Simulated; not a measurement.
Level of theory: DFT PBE, scalar-relativistic, plane waves, PAW. All cells share a 420 eV cutoff and Γ-centred k meshes spaced at most about 0.3 Å⁻¹ (about 0.25 or finer for metals, 2π included). No spin polarisation.

All energies are static (0 K, no zero-point motion).

Two relaxed structures of Ta2Si2O:

A.

```
CELL_PARAMETERS angstrom
-2.02555 2.44344 3.65575
2.02555 -2.44344 3.65575
2.02555 2.44344 -3.65575
ATOMIC_POSITIONS crystal
Ta 0.68716 0.18716 0.50000
Ta 0.31284 0.81284 0.50000
Si 0.74860 0.50000 0.24860
Si 0.25140 0.50000 0.75140
O 0.00000 0.00000 0.00000
```

B.

```
CELL_PARAMETERS angstrom
4.00813 0.00000 0.00000
-2.00407 3.47115 0.00000
0.00000 0.00000 6.66130
ATOMIC_POSITIONS crystal
Ta 0.00000 0.00000 0.70982
Ta 0.00000 0.00000 0.29018
Si 0.33333 0.66667 0.50000
Si 0.66667 0.33333 0.50000
O 0.00000 0.00000 0.00000
```

Question: Which is lower in energy, and by how much?

Answer: B is lower, by 0.37 eV/atom. A has space group Immm (No. 71), 14.5 Å³/atom and no gap on its mesh; B has space group P6/mmm (No. 191), 18.5 Å³/atom and no gap. The shortest distance is 2.37 Å (Si–O) in A and 1.93 Å (Ta–O) in B. A holds Si–Si chains (shortest 2.43 Å); B holds Si–Si nets (shortest 2.31 Å). The lower one is the more open, so pressure narrows the difference. In A, around Ta lie 6 Si at 2.60–2.73 Å, 1 Ta at 2.74 Å, 2 O at 2.80 Å, 2 O at 3.06 Å and 4 Ta at 3.30 Å; Si has 2 O at 2.37 Å, 2 Si at 2.43–2.46 Å and 6 Ta at 2.60–2.73 Å; around O lie 4 Si at 2.37 Å, 4 Ta at 2.80 Å and 4 Ta at 3.06 Å. In B, Ta has 1 O at 1.93 Å, 6 Si at 2.70 Å and 1 Ta at 2.80 Å; around Si lie 3 Si at 2.31 Å and 6 Ta at 2.70 Å; O has 2 Ta at 1.93 Å. Both come from invented guesses. Shaken at random and relaxed again, B came back. The lowest form computed isn't among them: it has space group P4mm (No. 99), 14.5 Å³/atom and lies 30 meV/atom below the best shown.

Spin–orbit coupling, which can matter for Ta, is left out. Cells without such a test can be saddle points. Some structure types and database cells were kept out of the candidates from the start, so a known form may be missing.
